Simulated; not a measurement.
Computed with an electronic-structure code (plane waves, PAW, 420 eV cutoff): PBE+U (U_eff = 6 eV on X's open shell), scalar-relativistic, collinear spin, 10×10×10 k-mesh, Gaussian smearing of 0.05 eV; PAW files: the program's generated set soft_2.

A crystal of composition XN, relaxed at this level of theory, gives this pattern between 10° and 80°.

Cu Kα1 powder pattern (kinematic, no thermal factors).
2θ (°) (relative intensity): 30.75 (100), 35.66 (73), 51.32 (50), 61.03 (45), 64.06 (17), 75.52 (8)

Which lattice and cell does the pattern come from?

Cubic, space group Fm-3m (No. 225), a = 5.032 Å, b = 5.032 Å, c = 5.032 Å, α = 90.00°, β = 90.00°, γ = 90.00°. The line positions fix the lattice at most, not the space group, and lines under 1 % of the strongest aren't listed; this is the group of the computed cell.

A compound XN has these computed properties.

```yaml
Band_gap: zero (metallic)
Density_of_states_at_the_Fermi_level: about 0.04 states/(eV·atom) (so small a value isn't resolved on this mesh)
Magnetic_state: ferromagnetic
Site_spin_moments: X 5.96; N -0.17 μB
Spin_moment_of_the_cell: 6.00 μB
Bader_charges: X 1.75; N -1.75 e
f_electrons_orthogonalised_atomic_orbitals: X 6.11
Bulk_modulus_Birch–Murnaghan: 142 GPa
```

The electronic state has lower symmetry than the lattice and leaves a non-hydrostatic stress of up to 0.6 GPa in this cell.

Sites: X on 4b, N on 4a.

Which element is X?
A. Pm
B. Sm
C. Gd
D. Eu

D. X is Eu, so the compound is EuN.

The start was a prototype's sites filled with these elements; the Crystallography Open Database holds the compound in this structure.

With a Hubbard U or exact exchange the result depends on the state in which the open shell ends, and a lower one can't be excluded. For elements this heavy, spin–orbit coupling would shift levels and gaps; it isn't included here. The order of the orbitals lowers the symmetry, along an axis that is one of several equivalent ones. Site moments are of spin, integrated over atomic spheres. For an f⁶ shell, the formal count of Eu here, Hund's rules give L = S = 3 and J = 0, a non-magnetic ion. Spin-polarised DFT, with or without U, favours a large spin moment instead, a known failure, so moments and magnetic energies here aren't predictions.

Run times: 8 of the runs behind this (inputs of 2 atoms) took 9 to 23 s of wall time each (median 10 s), on 2 threads of Arm Neoverse V1. Launch command: `dft run input.yaml --threads 2 --pin off --max-ram 2662MiB --backend cpu --events-out ev --progress --plain --runs-dir out`. The hosts were shared, so the times are rough. The program was a development build.
